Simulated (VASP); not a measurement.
# H2W45 in VASP: settings compared, part 3 of 3

VASP 6.6.1. The steps go on from the part before.

**4. Single point, rev-vdW-DF2**

File INCAR:

```
AGGAC = 0.0 ; ALGO = Fast
EDIFF = 1E-7 ; ENCUT = 400
GGA = MK ; ISIF = 2
ISMEAR = 1 ; ISYM = 0
LASPH = True ; LCHARG = False
LREAL = Auto ; LUSE_VDW = True
LWAVE = False ; NELM = 100
PARAM1 = 0.1234 ; PARAM2 = 0.711357
PREC = Accurate ; SIGMA = 0.1
ZAB_VDW = -1.8867
```

File KPOINTS:

```
k-points
0
Gamma
  4 4 1
```

File POSCAR:

```
H2W45
1.0
    9.4800000000      0.0000000000      0.0000000000
    0.0000000000      9.4800000000      0.0000000000
    0.0000000000      0.0000000000     22.8200000000
W H
45 2
Direct
    0.0000000000      0.0000000000      0.1096000000
    0.3333000000      0.0000000000      0.1096000000
    0.6667000000      0.0000000000      0.1096000000
    0.0000000000      0.3333000000      0.1096000000
    0.3333000000      0.3333000000      0.1096000000
    0.6667000000      0.3333000000      0.1096000000
    0.0000000000      0.6667000000      0.1096000000
    0.3333000000      0.6667000000      0.1096000000
    0.6667000000      0.6667000000      0.1096000000
    0.1667000000      0.1667000000      0.1788000000
    0.5000000000      0.1667000000      0.1788000000
    0.8333000000      0.1667000000      0.1788000000
    0.1667000000      0.5000000000      0.1788000000
    0.5000000000      0.5000000000      0.1788000000
    0.8333000000      0.5000000000      0.1788000000
    0.1667000000      0.8333000000      0.1788000000
    0.5000000000      0.8333000000      0.1788000000
    0.8333000000      0.8333000000      0.1788000000
    0.0000000000      0.9993000000      0.2484000000
    0.3337000000      0.0003000000      0.2481000000
    0.6663000000      0.0002000000      0.2455000000
    0.0000000000      0.3333000000      0.2481000000
    0.3332000000      0.3335000000      0.2457000000
    0.6663000000      0.3330000000      0.2481000000
    0.9997000000      0.6669000000      0.2453000000
    0.3333000000      0.6667000000      0.2481000000
    0.6673000000      0.6667000000      0.2484000000
    0.1704000000      0.1702000000      0.3171000000
    0.4991000000      0.1676000000      0.3211000000
    0.8293000000      0.1625000000      0.3170000000
    0.1657000000      0.5010000000      0.3198000000
    0.4965000000      0.4964000000      0.3171000000
    0.8375000000      0.5021000000      0.3177000000
    0.1647000000      0.8292000000      0.3177000000
    0.5041000000      0.8372000000      0.3171000000
    0.8336000000      0.8330000000      0.3212000000
    0.0258000000      0.0198000000      0.3861000000
    0.3112000000      0.9814000000      0.3858000000
    0.6641000000      0.0029000000      0.3807000000
    0.9820000000      0.3060000000      0.3835000000
    0.3278000000      0.3388000000      0.3803000000
    0.6854000000      0.3555000000      0.3858000000
    0.9975000000      0.6690000000      0.3810000000
    0.3602000000      0.6844000000      0.3835000000
    0.6470000000      0.6408000000      0.3861000000
    0.1681000000      0.9944000000      0.4436000000
    0.6713000000      0.4982000000      0.4436000000
```

Potentials or basis: VASP PAW PBE potentials, release 64 (W_sv, H).

Run with:

```console
cat potpaw_PBE.64/W_sv/POTCAR potpaw_PBE.64/H/POTCAR > POTCAR
mpirun -np 8 vasp_std > vasp.out
```

OUTCAR:

```text
EDIFF = 1E-7
   ENCUT = 400
   GGA = MK
   ISIF = 2
   ISMEAR = 1
   ISYM = 0
   LASPH = True
   LREAL = Auto
   NELM = 100
   PREC = Accurate

 ion  position               nearest neighbor table
   1  0.000  0.000  0.110-  10 2.74  12 2.74  16 2.74  18 2.74   2 3.16   3 3.16   4 3.16   7 3.16
                            19 3.17
   2  0.333  0.000  0.110-  10 2.74  16 2.74  11 2.74  17 2.74   5 3.16   8 3.16   1 3.16  20 3.16
                             3 3.16
   3  0.667  0.000  0.110-  12 2.74  18 2.74  17 2.74  11 2.74  21 3.10   9 3.16   1 3.16   6 3.16
                             2 3.16
   4  0.000  0.333  0.110-  10 2.74  12 2.74  13 2.74  15 2.74   5 3.16   6 3.16   1 3.16  22 3.16
                             7 3.16
   5  0.333  0.333  0.110-  10 2.74  11 2.74  13 2.74  14 2.74  23 3.11   4 3.16   2 3.16   8 3.16
                             6 3.16
   6  0.667  0.333  0.110-  12 2.74  11 2.74  15 2.74  14 2.74   3 3.16   4 3.16  24 3.16   9 3.16
                             5 3.16
   7  0.000  0.667  0.110-  16 2.74  18 2.74  13 2.74  15 2.74  25 3.10   9 3.16   1 3.16   8 3.16
                             4 3.16
   8  0.333  0.667  0.110-  16 2.74  13 2.74  17 2.74  14 2.74   2 3.16   7 3.16  26 3.16   9 3.16
                             5 3.16
   9  0.667  0.667  0.110-  18 2.74  17 2.74  15 2.74  14 2.74   3 3.16   7 3.16   6 3.16   8 3.16
[... 58 lines left out ...]
                            39 3.35  41 3.39
  39  0.664  0.003  0.381-  29 2.60  30 2.62  35 2.62  36 2.65  21 3.09  42 3.35  38 3.35  37 3.43
                            45 3.44
  40  0.982  0.306  0.383-  30 2.50  28 2.67  37 2.75  33 2.75  42 2.85  31 2.93  22 3.11  41 3.29
                            43 3.44
  41  0.328  0.339  0.380-  31 2.58  28 2.62  32 2.62  29 2.66  23 3.07  44 3.29  40 3.29  38 3.39
                            42 3.40
  42  0.685  0.355  0.386-  47 1.89  33 2.53  45 2.73  32 2.73  30 2.77  40 2.85  29 2.91  24 3.15
                            39 3.35  41 3.40
  43  0.998  0.669  0.381-  36 2.59  33 2.63  34 2.63  31 2.65  25 3.10  45 3.34  37 3.34  44 3.44
                            40 3.44
  44  0.360  0.684  0.383-  35 2.50  32 2.67  45 2.75  34 2.75  38 2.85  31 2.92  26 3.10  41 3.29
                            43 3.44
  45  0.647  0.641  0.386-  47 1.90  32 2.53  33 2.73  42 2.73  44 2.75  35 2.79  36 2.94  27 3.16
                            43 3.34  39 3.44
  46  0.168  0.994  0.444-  38 1.90  37 1.90
  47  0.671  0.498  0.444-  42 1.89  45 1.90

IMPORTANT INFORMATION: All symmetrisations will be switched off!
NOSYMM: (Re-)initialisation of all symmetry stuff for point group C_1.

----------------------------------------------------------------------------------------

                                     Primitive cell

  volume of cell :    2050.8425

  direct lattice vectors                    reciprocal lattice vectors
     9.480000000  0.000000000  0.000000000     0.105485232  0.000000000  0.000000000
     0.000000000  9.480000000  0.000000000     0.000000000  0.105485232  0.000000000
     0.000000000  0.000000000 22.820000000     0.000000000  0.000000000  0.043821209

  length of vectors
     9.480000000  9.480000000 22.820000000     0.105485232  0.105485232  0.043821209

  position of ions in fractional coordinates (direct lattice)
     0.000000000  0.000000000  0.109600000
     0.333300000  0.000000000  0.109600000
     0.666700000  0.000000000  0.109600000
     0.000000000  0.333300000  0.109600000
     0.333300000  0.333300000  0.109600000
     0.666700000  0.333300000  0.109600000
[... 39 lines left out ...]
     0.168100000  0.994400000  0.443600000
     0.671300000  0.498200000  0.443600000

  ion indices of the primitive-cell ions
   primitive index   ion index
                 1           1
                 2           2
                 3           3
[... 90 lines left out ...]
   NGXF,Y,Z  is equivalent  to a cutoff of  22.45, 22.45, 21.86 a.u.
 SYSTEM =  unknown system
   PREC   = accura    normal or accurate (medium, high low for compatibility)
   ISTART =      0    job   : 0-new  1-cont  2-samecut
   ICHARG =      2    charge: 1-file 2-atom 10-const
   ISPIN  =      1    spin polarized calculation?
   LNONCOLLINEAR =      F non collinear calculations
   LSORBIT =      F    spin-orbit coupling
   LASPH  =      T    aspherical Exc in radial PAW
   ENCUT  =  400.0 eV  29.40 Ry    5.42 a.u.  15.46 15.46 37.21*2*pi/ulx,y,z
   NELM   =    100;   NELMIN=  2; NELMDL= -5     # of ELM steps
   EDIFF  = 0.1E-06   stopping-criterion for ELM
   LREAL  =      T    real-space projection
   EDIFFG = 0.1E-05   stopping-criterion for IOM
   NSW    =      0    number of steps for IOM
   IBRION =     -1    ionic relax: 0-MD 1-quasi-New 2-CG
   NFREE  =      0    steps in history (QN), initial steepest desc. (CG)
   ISIF   =      2    stress and relaxation
   ISYM   =      0    0-nonsym 1-usesym 2-fastsym
   POTIM  = 0.5000    time-step for ionic-motion
   TEBEG  =    0.0;   TEEND  =   0.0 temperature during run
   PSTRESS=    0.0 pullay stress
   NELECT =     632.0000    total number of electrons
   NUPDOWN=      -1.0000    fix difference up-down
   EMIN   =  10.00;   EMAX   =-10.00  energy-range for DOS
   EFERMI =   0.00;   METHOD = LEGACY
   ISMEAR =     1;   SIGMA  =   0.10  broadening in eV -4-tet -1-fermi 0-gaus
   EFERMI_NEDOS =   21; number of points for ismear=-14 and -15
   IALGO  =     68    algorithm
   IMIX   =      4    mixing-type and parameters
     AMIX     =   0.40;   BMIX     =  1.00
     AMIX_MAG =   1.60;   BMIX_MAG =  1.00
  volume/ion in A,a.u.               =      43.63       294.46
  Fermi-wavevector in a.u.,A,eV,Ry     =   1.105783  2.089626 16.636594  1.222755
  Thomas-Fermi vector in A             =   2.242274
   LORBIT       =      0    0 simple, 1 ext, 2 COOP (PROOUT), +10 PAW based schemes
   GGA     = MK    functional components
   LHFCALC =     F    Hartree Fock is set to
   AEXX    =    0.0000 exact exchange contribution
   IVDW_NL    =     1    kernel type
   BPARAM     = 6.3000
   IVDW    =     0    specifies the selected vdW correction
   LEPSILON=     F    determine dielectric tensor
   LRPA    =     F    only Hartree local field effects (RPA)
 non-spin polarized calculation
 RMM-DIIS sequential band-by-band and
 Methfessel and Paxton  Order N= 1 SIGMA  =   0.10
  energy-cutoff  :      400.00
  volume of cell :     2050.84
 maximum number of plane-waves:     37327
 NGX is ok and might be reduce to    64
   NGX = 31   NGY = 31   NGZ = 75

 number of electron     632.0000008 magnetization

 Free energy of the ion-electron system (eV)
  ---------------------------------------------------
  ext. energy  EPLUGINS =         0.00000000
  ---------------------------------------------------
  free energy    TOTEN  =      -423.94910907 eV

  energy without entropy =     -423.93466395  energy(sigma->0) =     -423.94429403

 E-fermi :   1.1094     XC(G=0):  -6.1268

 val. band max:        1.1093909045   @ k =   0.0000   0.5000   0.0000
 cond. band min:       1.1098503142   @ k =   0.0000   0.0000   0.0000
 fundamental gap:      0.0004594097
 Fermi energy:         1.1093959460

 k-point     1 :       0.0000    0.0000    0.0000
  band No.  band energies     occupation
      1     -73.0328      2.00000
      2     -73.0132      2.00000
      3     -73.0017      2.00000
      4     -72.9836      2.00000
      5     -72.9829      2.00000
      6     -72.9784      2.00000
[... 3299 lines left out ...]
    327       1.4946     -0.00000
    328       1.7048     -0.00000
 [bands above 328 left out]

------------------------ aborting loop because EDIFF is reached ----------------------------------------

  FORCE on cell =-STRESS in cart. coord.  units (eV):
  Direction    XX          YY          ZZ          XY          YZ          ZX
  --------------------------------------------------------------------------------------
  -------------------------------------------------------------------------------------
  Total      -51.0448405    -50.9954328    -18.3489762      1.3204911     -0.1973827      0.2228360
  in kB      -39.8777016    -39.8391029    -14.3347494      1.0316057     -0.1542011      0.1740859
  external PRESSURE =     -31.3505180 kB  Pullay stress =       0.0000000 kB

 VOLUME and BASIS-vectors are now :
 -----------------------------------------------------------------------------
  energy-cutoff  :      400.00
  volume of cell :     2050.84
      direct lattice vectors                 reciprocal lattice vectors
     9.480000000  0.000000000  0.000000000     0.105485232  0.000000000  0.000000000
     0.000000000  9.480000000  0.000000000     0.000000000  0.105485232  0.000000000
     0.000000000  0.000000000 22.820000000     0.000000000  0.000000000  0.043821209

 POSITION                                       TOTAL-FORCE (eV/Angst)
 -----------------------------------------------------------------------------------
      0.00000      0.00000      2.50107        -0.159391     -0.143534      1.391038
      3.15968      0.00000      2.50107         0.169023      0.134316      1.386861
      6.32032      0.00000      2.50107        -0.019484      0.022648      1.168827
      0.00000      3.15968      2.50107         0.120451      0.152748      1.398887
      3.15968      3.15968      2.50107        -0.000451     -0.002100      1.251053
      6.32032      3.15968      2.50107        -0.130383     -0.172845      1.384283
[... 39 lines left out ...]
      1.59359      9.42691     10.12295         0.003032     -0.001115      0.075400
      6.36392      4.72294     10.12295         0.003397      0.006447      0.080980
 -----------------------------------------------------------------------------------
    total drift:                               -0.000069     -0.017113      0.009411

  FREE ENERGIE OF THE ION-ELECTRON SYSTEM (eV)
  ---------------------------------------------------
  free  energy   TOTEN  =      -423.9491090674 eV

  energy  without entropy=     -423.9346639535  energy(sigma->0) =     -423.94429403

Total vdW correction in eV:     78.5213107
```

It took 32 min on 8 MPI ranks of AMD EPYC 9R45 (Zen 5), shared host; peak memory 0.98 GiB.

Results:

```
Free energy            : -423.9491 eV
Largest force          : 1.452 eV/Å
Band gap on the k mesh : none (metal or under the smearing width)
```

Forces on the atoms (eV/Å):
```
W   -0.159 -0.144  1.391
W    0.169  0.134  1.387
W   -0.019  0.023  1.169
W    0.120  0.153  1.399
W    0.000 -0.002  1.251
W   -0.130 -0.173  1.384
W   -0.022  0.023  1.210
W   -0.158 -0.118  1.395
W    0.147  0.159  1.390
W   -0.043 -0.061 -1.417
W   -0.041  0.031 -1.325
W    0.023  0.001 -1.452
W    0.005 -0.014 -1.401
W    0.055  0.045 -1.422
W   -0.041 -0.060 -1.392
W    0.056  0.050 -1.393
W   -0.009 -0.016 -1.449
W    0.039 -0.033 -1.297
W   -0.011  0.004  0.003
W    0.014  0.005 -0.006
W    0.009  0.006  0.127
W    0.002  0.014  0.002
W   -0.003 -0.003 -0.050
W    0.003 -0.014 -0.009
W    0.003  0.005  0.165
W   -0.001 -0.004 -0.003
W    0.003  0.007  0.007
W   -0.002 -0.008  0.053
W   -0.002 -0.001  0.047
W   -0.047 -0.039  0.050
W   -0.055  0.043  0.019
W   -0.002 -0.012  0.060
W    0.048  0.034  0.076
W   -0.058 -0.052  0.081
W    0.035  0.065  0.055
W   -0.021  0.029  0.066
W   -0.191 -0.220 -0.013
W    0.158 -0.014 -0.018
W    0.008 -0.025 -0.161
W    0.022  0.174  0.059
W    0.014 -0.014  0.038
W    0.009 -0.169 -0.021
W    0.005  0.005 -0.253
W   -0.148 -0.011  0.053
W    0.210  0.193 -0.011
H    0.003 -0.001  0.075
H    0.003  0.006  0.081
```

Caveat: the PAW data sets were made with another functional, which shifts forces and pressure a little. Spin-orbit coupling is left out, which matters for the levels of W.

**5. Summary**

| level | gap on the mesh (eV) | largest force (eV/Å) |
| --- | --- | --- |
| PBE+D3(BJ) | none | 1.42 |
| optB86b-vdW | none | 1.46 |
| rev-vdW-DF2 | none | 1.45 |

Alike in all rows: task single point; potentials or basis VASP PAW PBE potentials, release 64 (W_sv, H); no spin polarisation; cell as given; k mesh 4 × 4 × 1; cutoff (eV) 400; smearing methfessel-paxton 0.1 eV.

Every run on the cell as given and a fine mesh finds a metal.

Caveats: the PAW data sets were made with another functional, which shifts forces and pressure a little (some runs).

Total energies depend on the potentials used, so only differences within one code and one set of settings carry meaning.
